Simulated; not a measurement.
**A trial form of SiB6**

Theory: DFT PBE, scalar-relativistic, plane waves, PAW. Cutoff 420 eV, Gaussian smearing, Γ-centred meshes. Cell and atoms relax first on a coarse mesh, the cell is then made exact in the group found at 0.06 to 0.08 Å, and last on a converged mesh; the steps can't lower the symmetry of their start. No spin polarisation.

Recipe of this trial structure of SiB6: random cell by space group and Wyckoff sites (Amm2, No. 38). Lengths were set from tabulated atomic sizes, so they are only a guess.

```yaml
crystal:
  lattice:
    - [5.58028, 0.00000, 0.00000]
    - [0.00000, 2.35332, 2.56780]
    - [0.00000, -2.35332, 2.56780]
  atoms:
    - { symbol: Si, position: [0.50000, 0.35457, 0.35457] }
    - { symbol: B, position: [0.81395, 0.64885, 0.32927] }
    - { symbol: B, position: [0.18605, 0.32927, 0.64885] }
    - { symbol: B, position: [0.81395, 0.32927, 0.64885] }
    - { symbol: B, position: [0.18605, 0.64885, 0.32927] }
    - { symbol: B, position: [0.00000, 0.31436, 0.31436] }
    - { symbol: B, position: [0.00000, 0.01837, 0.01837] }
```

Formation energies are uncorrected and refer to the elements' standard structures at the same level.

**Question.** Describe the relaxed structure.

**Answer.** The symmetry goes from Amm2 (No. 38) to Cmmm (No. 65). The volume per atom shrinks by 15.2 %, from 9.6 to 8.2 Å³. The shortest distance goes from 1.50 Å (B–B) to 1.66 Å (B–B). The end is written in a standard setting, so origin, axes and order of atoms can differ from the start's. Conventional cell: a = 3.324 Å, b = 5.835 Å, c = 5.895 Å. Si is surrounded by 8 B at 2.20 Å; B on a site of symmetry 2 has 2 B at 1.66 Å, 2 B at 1.81 Å and 2 Si at 2.20 Å; B on a site of symmetry m2m is surrounded by 7 B at 1.81–1.95 Å.

```yaml
crystal:
  lattice:
    - [1.66194, -2.91763, 0.00000]
    - [1.66194, 2.91763, 0.00000]
    - [0.00000, 0.00000, 5.89501]
  atoms:
    - { symbol: Si, position: [0.50000, 0.50000, 0.50000] }
    - { symbol: B, position: [0.00000, 0.50000, 0.25897] }
    - { symbol: B, position: [0.50000, 0.00000, 0.74103] }
    - { symbol: B, position: [0.50000, 0.00000, 0.25897] }
    - { symbol: B, position: [0.00000, 0.50000, 0.74103] }
    - { symbol: B, position: [0.33707, 0.66293, 0.00000] }
    - { symbol: B, position: [0.66293, 0.33707, 0.00000] }
```

**Question.** How does it come out in energy, and is it a metal?

**Answer.** The energy over the elements is +0.50 eV/atom and the gap on the 10×10×6 mesh of the 7-atom cell is 0 eV (a metal).

A positive value: parting into the elements would lower its energy.

The last run used Gaussian smearing of 0.10 eV. A later test with randomly moved atoms came back to the same energy, though modes that don't fit the test's cell weren't probed. Another cell of the same search, in R3m, lies 192 meV/atom lower, so this cell isn't the stable form at this level.

Cost: 3 of the runs behind this (PBE cell relaxation; inputs of 7 atoms) needed 12 to 57 s of wall time each, on one thread of Intel Xeon at 2.7 GHz. Launch command: `dft run input.yaml --threads 1 --pin off --max-ram 2560MiB --backend cpu --events-out ev --progress --plain --runs-dir out`. The hosts were shared, so the times are rough. The program was a development build.
